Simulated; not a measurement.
## CuAs: formation energy and pressure against volume per atom

All results are calculated. Plane-wave density functional theory, PAW datasets, Gaussian smearing 0.05 eV: one cell in which all forces lie under 0.002 eV/angstrom; stress (xx yy zz yz xz xy) and pressure positive in compression; site moments are of spin alone; formation energy from the elements run alike, uncorrected.

Cell of the first row (space group F-43m, No. 216):
```
CELL_PARAMETERS angstrom
0.00000 2.44420 2.44420
2.44420 0.00000 2.44420
2.44420 2.44420 0.00000
ATOMIC_POSITIONS crystal
Cu 0.00000 0.00000 0.00000
As 0.25000 0.25000 0.25000
```

Settings of every row: paw set soft_2; functional PBEsol; spin treatment none; moment partition spheres; spin axis none; wave cutoff 420 eV; k mesh 12x12x12; SCF start atoms; lower state search light; symmetry use detected.

Atom first moment, atom hubbard u: 0 on all atoms.

Limits: the cell comes from a prototype or a list of computed structures and needn't be the stable phase.

| row | volume per atom (Å³) | formation energy (eV per atom) | pressure (GPa) |
| --- | --- | --- | --- |
| 1 | 14.602 | 0.8421 | 44.66 |
| 2 | 16.354 | ? | ? |
| 3 | 18.317 | 0.3538 | 4.73 |
| 4 | 18.484 | 0.3494 | 3.77 |
| 5 | 18.869 | 0.3428 | 1.72 |
| 6 | 19.255 | 0.3409 | -0.10 |
| 7 | 19.64 | 0.3432 | -1.72 |
| 8 | 20.025 | 0.3491 | -3.15 |
| 9 | 20.246 | 0.354 | -3.89 |

Question: what formation energy and pressure should row 2 give?

Worked fit of formation energy. Take u = (V_r/V)^(2/3) − 1 with V_r = 19.062 Å³ an atom, which is twice the finite (Eulerian) strain; such expansions in the strain, on which the Birch-Murnaghan equation of state is built, carry the rest volume and the bulk modulus. The shown rows have u = 0.19446, 0.02693, 0.02074, 0.00681, -0.00669, -0.01972, -0.03232, -0.03938. Least squares give formation energy = 0.34133 + 0.14048 × u + 11.8813 × u² + 3.286 × u³ eV per atom; a parabola predicts inner rows, each left out in turn, worse (root mean square 0.00034 against 4.1e-05 eV per atom). All shown rows lie on it to the printed digit. The withheld row has u = 0.10755, so the fit gives 0.34133 + 0.14048 × (0.10755) + 11.8813 × (0.10755)² + 3.286 × (0.10755)³ = 0.4980 eV per atom.

The calculation gave 0.4987 eV per atom. The fit lies 0.0007 eV per atom (0.14 % of the column's range) below it; its largest miss of a shown row is 0.0000 eV per atom.

Worked fit of pressure. Take u = (V_r/V)^(2/3) − 1 with V_r = 19.062 Å³ an atom, which is twice the finite (Eulerian) strain; such expansions in the strain, on which the Birch-Murnaghan equation of state is built, carry the rest volume and the bulk modulus. The shown rows have u = 0.19446, 0.02693, 0.02074, 0.00681, -0.00669, -0.01972, -0.03232, -0.03938. Least squares give pressure = 0.782 + 135.081 × u + 424.66 × u² + 211.1 × u³ GPa; a parabola predicts inner rows, each left out in turn, worse (root mean square 0.023 against 0.0035 GPa). All shown rows lie on it to the printed digit. The pressure vanishes at u = -0.0059, or V = 19.23 Å³ an atom, and there the bulk modulus at fixed shape and fractions is B = −V dP/dV = (2/3)(1 + u) dP/du = 86.2 GPa. The withheld row has u = 0.10755, so the fit gives 0.782 + 135.081 × (0.10755) + 424.66 × (0.10755)² + 211.1 × (0.10755)³ = 20.48 GPa.

The calculation gave 20.37 GPa. The fit lies 0.11 GPa (0.23 % of the column's range) above it; its largest miss of a shown row is 0.00 GPa.

Run times: 9 timed runs behind this (PBEsol single point; inputs of 2 atoms) needed 1.2 to 4.2 s of wall time each (median 2.8 s), on 2 to 4 threads of AMD EPYC 9R45 (Zen 5) or Arm Neoverse N1. Launch command of the longest: `dft run input.yaml --threads 4 --pin off --max-ram 4096MiB --backend cpu --events-out ev --progress --plain --runs-dir out`. The hosts were shared with other jobs. The program was a development build.
